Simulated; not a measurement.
Input

```yaml
crystal:
  lattice:
    - [2.898081822, 0.0, 0.0]
    - [-1.449040911, 2.5098124801, 0.0]
    - [0.0, 0.0, 4.9295885987]
  atoms:
    - { symbol: Au, position: [0.3333333333, 0.6666666667, 0.25] }
    - { symbol: Au, position: [0.6666666667, 0.3333333333, 0.75] }
hamiltonian:
  xc: blyp
  pseudopotentials:
    kind: paw
    paw:
      Au: "pseudopotentials/Au.paw"
basis:
  ecutwfc: 420
  fft_grid_basis: typed
kpoints:
  mp_grid: { grid: [14, 14, 7], shift: [0, 0, 0] }
magnetization:
  spin_polarized: false
scf:
  occupations: { method: fermi_dirac, width: 0.1 }
  lower_state_search: "off"
output:
  stress: true
```

and its output:

```
Engine: dft, aarch64-unknown-linux-gnu
Pseudopotentials: kind: paw
Pseudopotential: Au, paw, valence charge 19, recommended cutoff 420 eV (normal) 
Functional definition: BLYP
  parameter beta = 0.0042
  parameter a = 0.04918
  parameter b = 0.132
  parameter c = 0.2533
  parameter d = 0.349
  exchange = b88_x(beta = beta)
  correlation = lyp_c(a = a, b = b, c = c, d = d)
Crystal: 2 atoms, lattice volume = 35.856 Å³
Basis set: ecut = 420 eV, 701 PW (Γ), exchange–correlation on 40×40×72 points (8 copies of the dense FFT grid, shifted against one another)
Bands: 23, of which v1, the nominal top of the filled ones, is band 19 counted from 1 (18 counted from 0)
Symmetry: 24 space group operations
Space group: P63/mmc (ITA 194), of the structure as read, at distance tolerance 3.3e-5 Å
k-points: 96 of 1372
Non-local potential: Au, projectors of the file, l = 0: 3, l = 1: 2, l = 2: 2, l = 3: 1
PAW form: soft (Blöchl's): semilocal exchange-correlation on the pseudo side does not see the compensation charge
PAW frozen core: Au, regenerated for the run's functional, and the local potential with it (the file was generated under x = pbe(κ = 0.804, μ = 0.2195149727645171), c = pbe(β = 0.06672455060314922))
PAW one-centre angular grid: Au, 590 points (default); XC on 64 Gauss nodes
Initial density: superposition of atomic densities (neutral atoms: chi_scale 0, normalization atom), corrected by the library's trained network
Initial wavefunctions: pseudopotential atomic-orbital guess
Functional: x = b88, c = lyp
SCF iter   1: F=—  HF=-26351.910226 eV  |F-HF|=—  |Δ(HF+E_count)|=         —  Δρ=7.11e-3  dr2=1.87e-2  ethr=1.77e-3  ⟨swp⟩=4.6  Hψ=8243  notcnv=0
SCF iter   2: F=—  HF=-26351.908410 eV  |F-HF|=—  |Δ(HF+E_count)|=   1.82e-3  Δρ=4.02e-3  dr2=5.29e-3  ethr=4.91e-5  ⟨swp⟩=1.0  Hψ=2976  notcnv=0
SCF iter   3: F=—  HF=-26351.908080 eV  |F-HF|=—  |Δ(HF+E_count)|=   3.30e-4  Δρ=1.01e-3  dr2=2.53e-4  ethr=1.39e-5  ⟨swp⟩=2.2  Hψ=2938  notcnv=0
SCF iter   4: F=—  HF=-26351.908205 eV  |F-HF|=—  |Δ(HF+E_count)|=   1.25e-4  Δρ=1.94e-4  dr2=1.08e-5  ethr=6.66e-7  ⟨swp⟩=2.4  Hψ=3620  notcnv=0
SCF iter   5: F=—  HF=-26351.908212 eV  |F-HF|=—  |Δ(HF+E_count)|=   7.27e-6  Δρ=6.04e-5  dr2=1.09e-6  ethr=2.84e-8  ⟨swp⟩=2.0  Hψ=3128  notcnv=0
SCF iter   6: F=-26351.908212 eV  HF=-26351.908212 eV  |F-HF|=2.75e-8  |Δ(HF+E_count)|=   4.88e-7  Δρ=1.64e-5  dr2=9.81e-8  ethr=2.63e-10  ⟨swp⟩=3.0  Hψ=9149  notcnv=0
SCF 1 converged in 6 iterations: F = -26351.908212 eV  dr2 = 9.81e-8
SCF converged after 6 iterations
Free energy (F): -26351.908212 eV
Harris-Foulkes:  -26351.908212 eV  (|F-HF|=2.75e-8)
Internal energy: -26351.880641 eV  (E = F + TS)
E sigma→0 (E₀):  -26351.894427 eV
Entropy (-TS):   -0.027571 eV (-13.786 meV/atom)
Fermi energy:    19.822083 eV
--- Per-component energies (eV) ---
  E_band       = -438.952946
  E_kinetic    = 1211.313221
  E_local      = -3563.305761  (includes V_loc(G=0)·N_el)
  E_nonlocal   = 143.540629
  E_hartree    = 1514.442402
  E_xc         = -449.582653
  E_vxc        = -541.279980  (∫ρ·V_xc dr)
  E_paw        = -19473.503158  (= ΣΔE_a)
  E_vpaw       = -718.129131  (= ΣTr[D̂ρ^β])
  E_aug_tail   = 0.002642  (compensation charges beyond the density's cutoff)
  E_ewald      = -5735.072549
  E_core_change = 0.284584  (= ΣΔE_core)
  E_smearing   = -0.027571  (= −TS)
  E_closure    = 0.000000  (closes the sum)
  Σ components = -26351.908212   (vs F -26351.908212, Δ=0.00e0)
--- Stress (GPa, compression-positive) ---
       11.616809       0.000000       0.000000
        0.000000      11.616809       0.000000
        0.000000       0.000000      10.305606
  P = ⅓ Tr σ = 11.1797 GPa (111.797 kbar)
```

Run time: the BLYP equation of state behind this (2 atoms in its input) took 1.9 s of wall time on 2 threads (processor not recorded). The program was a development build.
